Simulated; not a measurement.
Clean, relaxed (111) surface of Yb, space group Fm-3m (No. 225) (top face towards +c):

```
CELL_PARAMETERS angstrom
3.69363 0.00000 0.00000
-1.84681 3.19878 0.00000
0.00000 0.00000 23.03167
ATOMIC_POSITIONS crystal
Yb 0.66667 0.33333 0.36906
Yb 0.33333 0.66667 0.49590
Yb 0.00000 0.00000 0.62280
```

Method: DFT PBE, scalar-relativistic, plane waves, PAW. Plane waves to 420 eV, a k mesh through Γ of 9×9×1 on the computed 3-atom cell and Gaussian smearing (0.10 eV); no spin polarisation. The cell repeats along c with a dipole correction in the vacuum.

Several species are adsorbed on the top face in turn, one per 11.8 Å², without spin polarisation, so weakly bound open-shell ends would lie too high. E_ads counts from the clean slab and the free adsorbate (spin-polarised where open-shell); negative means bound. Each value is the lowest end among the sites tried, with the slab's lower part held and a dipole correction; heights count from the highest slab atom.

Problem. How strongly does each bind, and where?

Solution. 
```tsv
adsorbate	sites tried	E_ads (eV)	closest contact with each bonded element	bonded neighbours	height (Å)	Δp (e·Å)
H2O	3	-0.43	O–Yb 2.51 Å	1	2.50	+0.019
H (atom)	3	-2.84	H–Yb 2.32 Å	3	0.91	-0.007
```

Adsorbates that don't bind, break up or rebuild the slab are left out.

Each end is a local minimum or symmetric point. Spin-orbit coupling is left out, which matters for the bands of heavy elements. Without a Hubbard U the f levels lie too near the Fermi level, so gaps, band edges and the localisation of f electrons are unreliable.

Atomic hydrogen binds by 2.84 eV in a threefold hollow, whereas water is held by only 0.43 eV through oxygen above a single Yb atom. The contrast reflects the free species as much as the surface: hydrogen arrives with a half-filled 1s shell that electropositive Yb can fill, giving a multicentre, hydride-like bond, while closed-shell water offers only a lone pair. Hydrogen's binding exceeds half the H2 bond energy, so dissociative uptake of H2 should be exothermic at this coverage. Its small dipole change doesn't rule out charge transfer, since the atom sits just 0.91 Å above the surface, where the metal's electrons screen it well.

The in-plane Yb–Yb spacing of 3.69363 Å is clearly shorter than in ordinary divalent ytterbium, probably because the treatment of the 4f shell gives too much cohesion; the adsorption energies may carry some of that error. Ytterbium is known to react with water, and the bound intact molecule may be only a precursor, as no barrier to O–H cleavage was computed.

Wall times, where recorded: PBE cell relaxation, 1.4 s; PBE relaxation (7 runs, 3 to 6 atoms), 9.8 s to 4.2 min each. They ran on 4 threads of Intel Xeon 6975P-C (Granite Rapids). Launch command: `dft run input.yaml --threads 4 --pin off --max-ram 10240MiB --backend cpu --events-out ev --progress --plain --runs-dir out`. The times give a sense of scale, and aren't a controlled comparison. The hosts were shared with other jobs. The program was a development build.
